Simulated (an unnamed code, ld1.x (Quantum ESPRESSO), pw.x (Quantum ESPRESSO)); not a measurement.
## From atom to crystal: PAW potential for carbon (C)

```
Element                 : carbon (C)
Generator               : ld1.x (Quantum ESPRESSO) 7.5
Type                    : PAW
Functional              : LDA (PW92)
Relativity              : scalar-relativistic
Frozen core             : [He]
Valence charge          : 4
Reference configuration : 2s2 2p1.5 (charge +0.5)
Partial waves           : 2s (bound): rcut 0.85, rcutus 1.00 bohr; 2s channel at 0.05 Ry: rcut 0.85, rcutus 1.00 bohr; 2p (bound): rcut 1.75, rcutus 2.20 bohr; 2p channel at 0.3 Ry: rcut 1.75, rcutus 2.20 bohr; 3d channel at 0.5 Ry: rcut 1.40, rcutus 1.90 bohr; 3d channel at 1 Ry: rcut 1.40, rcutus 1.90 bohr
Local potential         : all-electron potential smoothed inside 1.80 bohr (lloc = -1)
Core correction         : Bessel-smoothed model core, default radius (core density twice the valence density)
Augmentation charge     : BG, radius 0.80 bohr
```

Crystal test: fcc C in pw.x 7.5, no spin, 18³ k-points, Fermi–Dirac smearing 0.01 Ry, cutoffs 50/400 Ry. The reference is all-electron LAPW (unnamed code) with the same functional, mesh and smearing; V0 and B0 come from Birch–Murnaghan fits to the pressures at five volumes. Errors are pseudo minus all-electron; Δ is the rms difference of the E(V) curves that follow from these fits, minima aligned, over ±6 % about the mean V0. Mesh and smearing are coarse, so the numbers serve the comparison and aren't converged zero-temperature values; the lattice is a test structure that the element need not adopt.

All-electron: a0 = 3.017 Å (V0 = 6.86 Å³/atom), B0 = 179.7 GPa.

**Question.** How far does the potential miss the all-electron equation of state?

**Answer.** converged, but broken (pressure over 100 GPa off). The pressure does not cross zero within the volumes sampled, so no fit is given. The largest radius (2.20 bohr) exceeds half the bond length (2.03 bohr), so the spheres overlap, which is one possible source of error among others. The pseudo pressure rises with volume over part of the range, a mechanical instability. Atomic configuration tests: test run stopped at test 3 of 9 (negative rho). A pressure error of this size marks a broken potential; the numbers have no physical meaning.

```json
{"V (Å³/atom)": "6.669", "P all-electron (GPa)": "5.47", "P pseudo (GPa)": "208616.53"}
{"V (Å³/atom)": "6.845", "P all-electron (GPa)": "0.53", "P pseudo (GPa)": "212289.00"}
{"V (Å³/atom)": "7.020", "P all-electron (GPa)": "-3.87", "P pseudo (GPa)": "205878.40"}
{"V (Å³/atom)": "7.196", "P all-electron (GPa)": "-7.78", "P pseudo (GPa)": "190346.57"}
{"V (Å³/atom)": "7.371", "P all-electron (GPa)": "-11.27", "P pseudo (GPa)": "184162.14"}
```

**Question.** At the middle volume, how do free energy and pressure move when the wave cutoff is lowered (ecutrho held at 400 Ry)?

**Answer.**

```tsv
cutoff (Ry)	shift of F (meV/atom)	shift of P (GPa)
22	+14854468.7	-1060756.98
30	+5993819.2	+77627.65
40	+4098759.2	-179635.92
```

Input at the middle volume:

```
&control
  calculation='scf', prefix='x', pseudo_dir='./', outdir='./tmp', tstress=.true., disk_io='none'
/
&system
  ibrav=0, nat=1, ntyp=1, ecutwfc=50, ecutrho=400, nbnd=9,
  occupations='smearing', smearing='fd', degauss=0.01
/
&electrons
  conv_thr=1e-09, mixing_beta=0.4, electron_maxstep=70
/
ATOMIC_SPECIES
C 1.0 C.UPF
CELL_PARAMETERS angstrom
  0.00000000 1.51973911 1.51973911
  1.51973911 0.00000000 1.51973911
  1.51973911 1.51973911 0.00000000
ATOMIC_POSITIONS crystal
C 0.0000 0.0000 0.0000
K_POINTS automatic
18 18 18 0 0 0
```

```bash
pw.x < C.scf.in > C.scf.out
```

Lines of the output:

```
Message from routine setup:
     using ibrav=0 with symmetry is DISCOURAGED, use correct ibrav instead
     lattice parameter (alat)  =       4.0615  a.u.
     unit-cell volume          =      47.3733 (a.u.)^3
     number of electrons       =         4.00
     number of Kohn-Sham states=            9
     kinetic-energy cutoff     =      50.0000  Ry
     charge density cutoff     =     400.0000  Ry
     scf convergence threshold =      1.0E-09
     Exchange-correlation= SLA  PW   NOGX NOGC
     number of k points=   195  Fermi-Dirac smearing, width (Ry)=  0.0100
     negative rho (up, down):  1.143E-02 0.000E+00
     iteration #  1     ecut=    50.00 Ry     beta= 0.40
     negative rho (up, down):  5.907E+01 0.000E+00
     total energy              =   -3737.72053346 Ry
     estimated scf accuracy    <      59.38557499 Ry
     iteration #  2     ecut=    50.00 Ry     beta= 0.40
     c_bands:  2 eigenvalues not converged
     c_bands:  4 eigenvalues not converged
     c_bands:  3 eigenvalues not converged
     c_bands:  1 eigenvalues not converged
     c_bands:  1 eigenvalues not converged
     c_bands:  3 eigenvalues not converged
     c_bands:  4 eigenvalues not converged
     c_bands:  4 eigenvalues not converged
     [... 122 repeated lines left out ...]
     negative rho (up, down):  1.037E+02 0.000E+00
     total energy              =   -6708.44453114 Ry
     estimated scf accuracy    <      28.14394350 Ry
     iteration #  3     ecut=    50.00 Ry     beta= 0.40
     negative rho (up, down):  1.260E+02 0.000E+00
     total energy              =   -6879.90908718 Ry
     estimated scf accuracy    <       2.17800884 Ry
     iteration #  4     ecut=    50.00 Ry     beta= 0.40
     negative rho (up, down):  1.412E+02 0.000E+00
     total energy              =   -6861.50829245 Ry
     estimated scf accuracy    <       0.00001363 Ry
     iteration #  5     ecut=    50.00 Ry     beta= 0.40
     [... 195 repeated lines left out ...]
     negative rho (up, down):  1.503E+02 0.000E+00
     total energy              =   -6854.80949458 Ry
     estimated scf accuracy    <       0.00000508 Ry
     iteration #  6     ecut=    50.00 Ry     beta= 0.40
     [... 195 repeated lines left out ...]
     negative rho (up, down):  1.558E+02 0.000E+00
     total energy              =   -6852.38092366 Ry
     estimated scf accuracy    <       0.00000002 Ry
     iteration #  7     ecut=    50.00 Ry     beta= 0.40
     [... 195 repeated lines left out ...]
     negative rho (up, down):  1.591E+02 0.000E+00
     total energy              =   -6851.49270560 Ry
     estimated scf accuracy    <       0.00000003 Ry
     iteration #  8     ecut=    50.00 Ry     beta= 0.40
     [... 195 repeated lines left out ...]
     negative rho (up, down):  1.610E+02 0.000E+00
     total energy              =   -6851.18754661 Ry
     estimated scf accuracy    <       0.00000008 Ry
     iteration #  9     ecut=    50.00 Ry     beta= 0.40
     [... 195 repeated lines left out ...]
     negative rho (up, down):  1.622E+02 0.000E+00
     total energy              =   -6851.07623637 Ry
     estimated scf accuracy    <          1.9E-09 Ry
     iteration # 10     ecut=    50.00 Ry     beta= 0.40
     [... 195 repeated lines left out ...]
     negative rho (up, down):  1.630E+02 0.000E+00
     total energy              =   -6851.03607962 Ry
     estimated scf accuracy    <          2.7E-09 Ry
     iteration # 11     ecut=    50.00 Ry     beta= 0.40
     [... 195 repeated lines left out ...]
     negative rho (up, down):  1.640E+02 0.000E+00
     the Fermi energy is ********** ev
!    total energy              =   -6851.01346450 Ry
     estimated scf accuracy    <          9.9E-10 Ry
     smearing contrib. (-TS)   =      -0.00023503 Ry
     The total energy is F=E-TS. E is the sum of the following terms:
     one-electron contribution =      50.08487305 Ry
     hartree contribution      =     618.03373494 Ry
     xc contribution           =      29.55424092 Ry
     ewald contribution        =     -12.77168961 Ry
     one-center paw contrib.   =   -7535.91438877 Ry
     convergence has been achieved in  11 iterations
     negative rho (up, down):  1.640E+02 0.000E+00
          total   stress  (Ry/bohr**3)                   (kbar)     P=  2058784.05
     Message from routine punch:
     Nothing written, as per user request (disk_io='none')
```

The run at the middle volume (195 k-points, 11 iterations) took about 20 s on one core of a shared host (Neoverse-V2, 96 threads, 742 GiB, load 80).
